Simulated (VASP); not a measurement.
# InP: infrared activities and static dielectric tensor

InP, F-43m (no. 216), 2 atoms in the cell. PBEsol, infrared activities and static dielectric tensor; PAW potentials In_d, P (PBE set).

Geometry: relaxed with this functional.

## Input

INCAR:
```
ALGO = Normal
EDIFF = 1E-8
ENCUT = 460
GGA = PS
IBRION = 8
ISMEAR = 0
KPAR = 2
LASPH = True
LCHARG = False
LEPSILON = True
LREAL = False
LWAVE = False
NELM = 120
NSW = 1
PREC = Accurate
SIGMA = 0.02
```

KPOINTS:
```
Automatic mesh
0
Gamma
  14 14 14
  0 0 0
```

POSCAR:
```
InP
1.0
    0.0000000000      2.9394452237      2.9394452237
    2.9394452237      0.0000000000      2.9394452237
    2.9394452237      2.9394452237      0.0000000000
In P
1 1
Direct
    0.0000000000      0.0000000000      0.0000000000
    0.7500000000      0.7500000000      0.7500000000
```

Commands:
```
cat potpaw_PBE.64/In_d/POTCAR potpaw_PBE.64/P/POTCAR > POTCAR
mpirun -np 2 vasp_std > vasp.out
```

## Result

- Static dielectric constant, mean: 15.50
- Ion-clamped dielectric constant, mean: 12.54
- Lowest optical mode (cm⁻¹, negative if imaginary): 295

Zone-centre modes:

| cm⁻¹ | infrared activity (e²/amu) |
|---|---|
| 295.4 | 0.266 |
| 295.4 | 0.266 |
| 295.4 | 0.266 |

Born effective charges (e):

| atom | xx | yy | zz | largest off-diagonal |
|---|---|---|---|---|
| In1 | 2.55 | 2.55 | 2.55 | 0.00 |
| P2 | -2.55 | -2.55 | -2.55 | 0.00 |

Limits: this functional's small gap, on a mesh that holds the zone centre, inflates the dielectric response, so the values lie over the material's own; the cell was relaxed beforehand at a higher cutoff and on a dense mesh; whether these settings would do for relaxing it wasn't tried.

VASP 6.6.1 took 728 s on 2 cores (Intel Xeon 6975P-C (Granite Rapids)), a shared host.
